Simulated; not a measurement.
**Two states of MnV₂O₅**

```xyz
8
Lattice="-0.0659 3.6218 0.0255 4.6147 -1.8975 -0.0069 2.5604 -0.0935 -6.2181" Properties=species:S:1:pos:R:3 pbc="T T T"
Mn    7.1619   -1.9666   -6.2201
V     4.4418    1.7249   -3.9438
V     2.6155   -0.0693   -2.2083
O     3.6543    1.6394   -5.4317
O     3.4101   -0.1126   -0.6686
O     6.0706    1.6235   -4.3008
O     2.9445    1.7208   -2.8258
O     4.2303   -0.0847   -3.5600
```

Single point with r2SCAN, with U_eff = 2.48 eV on Mn d, U_eff = 6.14 eV on V d (all-electron-ortho-atomic projectors). Cutoff 500 eV, PAW datasets, 6×4×3 Γ-centred k mesh, tetrahedron filling.

State A: no moments (no spin polarisation). State B: Mn1 down, V3 down (collinear spin).

Q: Which state is lower, and how do they differ?

A: State B is lower by 849.4 meV an atom at zero smearing.

| state | free energy (meV/atom) | largest moment in a small sphere (μB) | net moment (μB/cell) | gap on mesh (eV) | pressure (GPa) | largest force (eV/Å) |
| --- | --- | --- | --- | --- | --- | --- |
| A | 849.4 | 0.00 | 0.00 | metal | -4.1 | 3.83 |
| B | 0.0 | 4.24 | 7.00 | 1.40 | 2.8 | 3.84 |

Origin: a cell with a point defect, so it need not be a known compound. Caveats: empty levels are not fully converged; an odd or shifted mesh can miss the band edges, so this level's true gap may be smaller; atoms or cell far from equilibrium; forces and stress under tetrahedra may miss the slope of the energy; odd electron count without spin polarisation, so a magnetic state may lie lower; the k mesh is coarse if the cell is a metal.

Timing: of two timed runs behind this (inputs of 8 atoms), the shorter took 5.2 min of wall time and the longer 6.5 min, on one thread (processor not recorded). The program was a development build.
